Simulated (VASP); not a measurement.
## Fe: single point with LDA

The system is Fe.

```
CELL_PARAMETERS angstrom
0.00000 2.37809 2.37809
2.37809 0.00000 2.37809
2.37809 2.37809 0.00000
ATOMIC_POSITIONS crystal
Fe 0.12500 0.12500 0.12500
Fe 0.87500 0.87500 0.87500
```

This isn't the form of Fe at room conditions, which is bcc.

```json
{
 "Program": "VASP 6.6.1",
 "Task": "single point",
 "Functional": "LDA",
 "Potentials or basis": "VASP PAW LDA potentials, release 64 (Fe)",
 "Cutoff": "520 eV",
 "k mesh": "19 × 19 × 19",
 "Occupations": "fermi-dirac, width 0.1 eV",
 "Spin": "no spin polarisation"
}
```

```yaml
Pressure: -2.1 GPa
Band_gap_on_the_k_mesh: none (metal or under the smearing width)
```

Levels at points of the mesh, in eV from the Fermi level:
| k point | band 4 | band 5 | band 6 | band 7 | band 8 | band 9 | band 10 | band 11 | band 12 | band 13 |
| --- | --- | --- | --- | --- | --- | --- | --- | --- | --- | --- |
| (0.00, 0.00, 0.00) | -2.65 | -2.65 | -2.65 | -0.45 | -0.45 | -0.45 | 1.38 | 1.38 | 15.06 | 15.06 |

It took 2.2 min on 1 thread of Intel(R) Xeon(R) Platinum 8259CL CPU @ 2.50GHz (Skylake/Cascade Lake) (shared host), peak memory 0.19 GiB.

Caveat: the run has no spin polarisation. Spin polarisation is off, so any magnetic state and its effect on volume and gap are missing.
